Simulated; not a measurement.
System: Li₂VO₂, 5 atoms in the cell.

```
V O Li
1.0
     3.22090   -0.01496   -0.05684
    -1.62341    2.78662    0.04086
    -0.09358    0.02364    5.28402
V O Li
1 2 2
Direct
  0.34753 0.31721 0.79248
  0.65500 0.92268 0.01751
  0.01475 0.60468 0.56625
  0.68576 0.93814 0.43682
  0.97598 0.61319 0.16267
```

All numbers below come from PBE+U, plane waves, PAW datasets (generated soft set 1) (development build).

Cutoff 420 eV; k-mesh 3×3×2 Γ-centred; Fermi–Dirac smearing of 0.15 eV; starting moments V1 3 μB; U(eff) = 3.25 eV on V d (Dudarev, default projectors).

As given, the pressure is 1.17 GPa.

```json
{"atom": "V1", "Fx (eV/Å)": "0.621", "Fy (eV/Å)": "-1.577", "Fz (eV/Å)": "0.224", "moment (μB)": "2.18"}
{"atom": "O2", "Fx (eV/Å)": "-0.125", "Fy (eV/Å)": "1.028", "Fz (eV/Å)": "1.066", "moment (μB)": "0.01"}
{"atom": "O3", "Fx (eV/Å)": "-0.677", "Fy (eV/Å)": "0.526", "Fz (eV/Å)": "-1.044", "moment (μB)": "0.02"}
{"atom": "Li4", "Fx (eV/Å)": "-0.257", "Fy (eV/Å)": "0.114", "Fz (eV/Å)": "0.016", "moment (μB)": "0.01"}
{"atom": "Li5", "Fx (eV/Å)": "0.439", "Fy (eV/Å)": "-0.092", "Fz (eV/Å)": "-0.258", "moment (μB)": "0.00"}
```
Site moments are counted near each atom and needn't add up to the net moment.

The cell is scaled to 98 % of its volume at fixed fractional coordinates. What happens?

The pressure rises by 2.48 GPa to 3.65 GPa, a clamped-ion bulk modulus of about 123 GPa at this volume, and the free energy changes by +2.8 meV/atom.

| atom | Fx (eV/Å) | Fy (eV/Å) | Fz (eV/Å) | moment (μB) |
| --- | --- | --- | --- | --- |
| V1 | 0.667 | -1.687 | 0.227 | 2.16 |
| O2 | -0.139 | 1.104 | 1.164 | 0.02 |
| O3 | -0.722 | 0.567 | -1.135 | 0.02 |
| Li4 | -0.268 | 0.119 | -0.020 | 0.01 |
| Li5 | 0.463 | -0.103 | -0.233 | 0.00 |
Site moments are counted near each atom and needn't add up to the net moment.

The stress includes the program's correction for the finite plane-wave basis.

The k-mesh is coarse, so these values belong to this mesh and can lie far from the converged ones. The cell is a model and need not be the structure known for this compound. With open shells the self-consistent state may not be the lowest one.
